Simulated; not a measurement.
Al₅W₃, a cell with a point defect

```
W Al
1.0
     4.90318    0.00899   -0.00706
    -2.44380    4.08375    0.09469
    -0.00983    0.14662    6.89295
W Al
3 5
Direct
  0.50436 0.48908 0.16386
  0.98802 0.48400 0.83196
  0.49178 0.99770 0.51109
  0.82572 0.15984 0.17660
  0.84417 0.66518 0.49596
  0.14673 0.82893 0.17321
  0.32715 0.16383 0.84338
  0.14801 0.29837 0.49563
```

Level: revPBE, no spin polarisation; 420 eV; 4×5×3 (shifted by 0.5, 0.5, 0 steps) mesh; fermi-dirac occupations (width 0.1 eV); the program, fixed geometry.

Task: What is the formation energy?

Result: 0.40 eV an atom against the elements' usual phases (free molecules for gases, crystals otherwise, with no correction for O₂ or N₂), so at this geometry it isn't bound against them. Relaxing would lower it.

Task: Which atom feels the largest force, and which way?

Result: The largest is on Al8: 1.25 eV/Å, components (0.04, 1.23, 0.25). It makes 169° with the line to a nearest neighbour, Al5 at 2.59 Å, pointing away from it.

Task: What happens at the Fermi level?

Result: It is a metal, with about 6.4 states/eV a cell as the mean within 0.25 eV of the Fermi level, mostly W d (71 %) and Al p (21 %).

Task: What does the stress say?

Result: The pressure is -2.7 GPa (compression positive), so with the atoms held at these fractions the cell would first shrink; the forces are large, so a full relaxation may end otherwise. The principal stresses -4.7, -3.9, 0.5 GPa differ, so its shape would change too.

Origin: a cell with a point defect, so it need not be a known compound. Caveats: the k mesh is coarse if the cell is a metal; forces of this functional can be a tenth off on these datasets.

Cost: the run behind this (8 atoms in its input) took 18 s on 2 threads (processor not recorded). The command was `dft run input.yaml --threads 2 --pin off --max-ram 2560MiB --backend cpu --events-out ev --progress --plain --runs-dir out`. The program was a development build.
